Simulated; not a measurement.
Molecular dynamics on a 2×2×1 supercell (16 atoms) of AlBSb₂ (ordering on zincblende), relaxed with r2SCAN. Forces come from PBEsol: a Langevin thermostat at fixed volume, 450 K, steps of 1.5 fs. Computed, non-magnetic; the trajectory is short and the cell small, so nothing here is a converged average. The structure comes from a prototype and may be hypothetical.

```yaml
crystal:
  lattice:
    - [8.0129652118, 0.0, 0.0]
    - [0.0, 8.0129652118, 0.0]
    - [0.0, 0.0, 5.8800653132]
  atoms:
    - { symbol: B, position: [0.0, 0.0, 0.0] }
    - { symbol: Sb, position: [0.0, 0.25, 0.2148476423] }
    - { symbol: Al, position: [0.25, 0.25, 0.5] }
    - { symbol: Sb, position: [0.25, 0.0, 0.7851523577] }
    - { symbol: B, position: [0.0, 0.5, 0.0] }
    - { symbol: Sb, position: [0.0, 0.75, 0.2148476423] }
    - { symbol: Al, position: [0.25, 0.75, 0.5] }
    - { symbol: Sb, position: [0.25, 0.5, 0.7851523577] }
    - { symbol: B, position: [0.5, 0.0, 0.0] }
    - { symbol: Sb, position: [0.5, 0.25, 0.2148476423] }
    - { symbol: Al, position: [0.75, 0.25, 0.5] }
    - { symbol: Sb, position: [0.75, 0.0, 0.7851523577] }
    - { symbol: B, position: [0.5, 0.5, 0.0] }
    - { symbol: Sb, position: [0.5, 0.75, 0.2148476423] }
    - { symbol: Al, position: [0.75, 0.75, 0.5] }
    - { symbol: Sb, position: [0.75, 0.5, 0.7851523577] }
kpoints:
  mp_grid: { grid: [2, 2, 2] }
hamiltonian:
  xc: pbesol
scf:
  occupations: { method: fermi_dirac, width: 0.039 }
md:
  ensemble: nvt_langevin
  temperature: 450
  timestep: 1.5
  n_steps: 40
  initial_velocities: maxwell_boltzmann
  seed: 5893
```

Run as `dft run input.yaml --threads 4 --pin off --max-ram 3686MiB --backend cpu --events-out ev --progress --plain --runs-dir out`. It took 6.8 min on 4 threads of Intel(R) Xeon(R) Processor @ 2.50GHz (Skylake/Cascade Lake) (shared host), load about 0.9 per core; peak host memory 1.2 GiB.

```tsv
step	t (fs)	T (K)	free energy F from step 0 (meV/atom)	kinetic energy (meV/atom)	largest force (eV/Å)
0	0	422	0.0	54.5	0.25
1	1.5	402	0.5	51.9	0.38
2	3	392	1.5	50.7	0.49
3	4.5	429	3.3	55.4	0.61
4	6	417	5.6	53.9	0.72
5	7.5	410	8.2	53.0	0.83
6	9	349	10.9	45.1	0.91
7	10.5	324	13.6	41.9	0.98
8	12	319	16.3	41.3	1.04
9	13.5	309	19.1	39.9	1.10
10	15	287	21.7	37.1	1.15
11	16.5	266	23.9	34.4	1.20
12	18	284	25.6	36.7	1.22
13	19.5	277	27.0	35.8	1.22
14	21	294	28.3	38.0	1.22
15	22.5	292	29.3	37.7	1.24
16	24	278	29.7	35.9	1.26
17	25.5	315	29.8	40.7	1.26
18	27	283	29.7	36.6	1.27
19	28.5	305	29.6	39.4	1.29
20	30	300	29.3	38.8	1.29
21	31.5	333	28.8	43.1	1.28
22	33	398	28.3	51.4	1.27
23	34.5	448	27.9	58.0	1.23
24	36	443	27.6	57.3	1.19
25	37.5	446	27.5	57.7	1.16
26	39	410	27.9	53.0	1.12
27	40.5	415	28.8	53.7	1.09
28	42	412	30.3	53.2	1.05
29	43.5	430	31.9	55.5	1.05
30	45	428	33.7	55.4	1.11
31	46.5	388	35.6	50.1	1.18
32	48	394	37.4	50.9	1.25
33	49.5	381	38.9	49.2	1.30
34	51	400	40.2	51.8	1.32
35	52.5	435	41.3	56.2	1.34
36	54	438	42.0	56.6	1.34
37	55.5	410	42.8	53.1	1.34
38	57	417	43.7	54.0	1.35
39	58.5	407	44.5	52.6	1.37
40	60	411	45.0	53.1	1.39
```

The temperature starts at 422 K, is lowest at step 11 (266 K, 16.5 fs) and ends at 411 K. The atoms start on their lattice sites with kinetic energy alone, so much of it first passes into potential energy. By the last step the atoms have moved 0.15 Å in the root mean square, the drift of the whole cell taken out, 0.24 Å at most.

Positions (Å) and forces (eV/Å) at step 40:
```
B    0.058   0.038  -0.063     0.259   0.113   0.312
Sb  -0.050   2.043   1.270    -0.845  -0.885   0.422
Al   1.939   1.893   2.994    -0.491   0.427   0.049
Sb   2.187   0.005   4.698    -0.450  -0.544   0.039
B   -0.115   3.973   0.121     0.586   0.431  -1.062
Sb   0.026   6.046   1.201    -0.451   0.200  -0.225
Al   1.900   6.065   2.946     0.349  -0.252   0.560
Sb   1.883   3.965   4.582     0.106   0.386   0.254
B    4.172  -0.067   0.093    -0.713   0.106   0.094
Sb   3.742   1.990   1.190     1.312   0.029  -0.429
Al   5.775   2.029   2.894     0.521  -0.613   0.192
Sb   6.052  -0.096   4.692     0.221   1.270  -0.520
B    3.920   3.941  -0.099     0.297   0.628   0.069
Sb   3.961   6.006   1.356     0.065  -0.594  -0.672
Al   6.049   6.084   2.880    -0.002  -0.229   0.009
Sb   6.077   4.061   4.515    -0.763  -0.474   0.907
```
